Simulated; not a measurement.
Theory: DFT PBE, scalar-relativistic, plane waves, PAW. All cells share a 420 eV cutoff and Γ-centred k meshes spaced at most about 0.3 Å⁻¹ (about 0.25 or finer for metals, 2π included). No spin polarisation.

Each guess is relaxed in cell and atoms at zero pressure, on a coarse mesh first where it starts far from rest and then on a converged one. The steps can't lower the symmetry of the start, but it can rise. Energies are static (0 K, no zero-point motion).

Two unrelaxed guesses for SnGe5Te6:

A.

```yaml
crystal:
  lattice:
    - [4.27683, 0.00000, 0.00000]
    - [0.00000, 4.27683, 0.00000]
    - [0.00000, 0.00000, 18.14506]
  atoms:
    - { symbol: Sn, position: [0.50000, 0.50000, 0.50000] }
    - { symbol: Ge, position: [0.00000, 0.00000, 0.00000] }
    - { symbol: Ge, position: [0.50000, 0.50000, 0.16667] }
    - { symbol: Ge, position: [0.00000, 0.00000, 0.33333] }
    - { symbol: Ge, position: [0.00000, 0.00000, 0.66667] }
    - { symbol: Ge, position: [0.50000, 0.50000, 0.83333] }
    - { symbol: Te, position: [0.00000, 0.00000, 0.16667] }
    - { symbol: Te, position: [0.50000, 0.50000, 0.33333] }
    - { symbol: Te, position: [0.00000, 0.00000, 0.50000] }
    - { symbol: Te, position: [0.50000, 0.50000, 0.66667] }
    - { symbol: Te, position: [0.00000, 0.00000, 0.83333] }
    - { symbol: Te, position: [0.50000, 0.50000, 0.00000] }
```

B.

```yaml
crystal:
  lattice:
    - [4.27683, 0.00000, 0.00000]
    - [-2.13842, 3.70384, 0.00000]
    - [0.00000, 0.00000, 20.95211]
  atoms:
    - { symbol: Sn, position: [0.00000, 0.00000, 0.00000] }
    - { symbol: Ge, position: [0.33333, 0.66667, 0.83333] }
    - { symbol: Ge, position: [0.66667, 0.33333, 0.66667] }
    - { symbol: Ge, position: [0.00000, 0.00000, 0.50000] }
    - { symbol: Ge, position: [0.33333, 0.66667, 0.33333] }
    - { symbol: Ge, position: [0.66667, 0.33333, 0.16667] }
    - { symbol: Te, position: [0.66667, 0.33333, 0.91667] }
    - { symbol: Te, position: [0.00000, 0.00000, 0.75000] }
    - { symbol: Te, position: [0.33333, 0.66667, 0.58333] }
    - { symbol: Te, position: [0.66667, 0.33333, 0.41667] }
    - { symbol: Te, position: [0.00000, 0.00000, 0.25000] }
    - { symbol: Te, position: [0.33333, 0.66667, 0.08333] }
```

**Question.** Do they relax into the same structure? If not, which is lower?

**Answer.** No. B ends lower, by 11 meV/atom. A: P4/mmm at 27.7 Å³/atom → P4/mmm at 28.2 Å³/atom; B: P-3m1 at 27.7 Å³/atom → P-3m1 at 28.1 Å³/atom. Counting Ge or Te atoms around Sn (for each partner element, those within 1.25 times its shortest distance or 1.15 times the sum of covalent radii, where it is the nearest in units of that sum or under 1.3), the end of A and the end of B both have Sn 6. End of A. Conventional cell: a = 4.305 Å, c = 18.240 Å. Around Sn lie 6 Te at 3.04–3.16 Å; around Ge on a site of symmetry 4/mmm lie 6 Te at 3.02–3.04 Å; Te on a site of symmetry 4mm is surrounded by 6 Ge at 2.98–3.04 Å; 5 more sites not described. End of B. Conventional cell: a = 4.293 Å, c = 21.102 Å. Sn is surrounded by 6 Te at 3.17 Å; Ge on a site of symmetry 3m is surrounded by 6 Te at 3.02 Å; Te on its first site has 6 Ge at 3.01–3.02 Å; 4 more sites not described.

Ends held by symmetry can be saddle points. For metals, differences of a few meV/atom aren't resolved. Spin–orbit coupling, which can matter for Te, is left out.
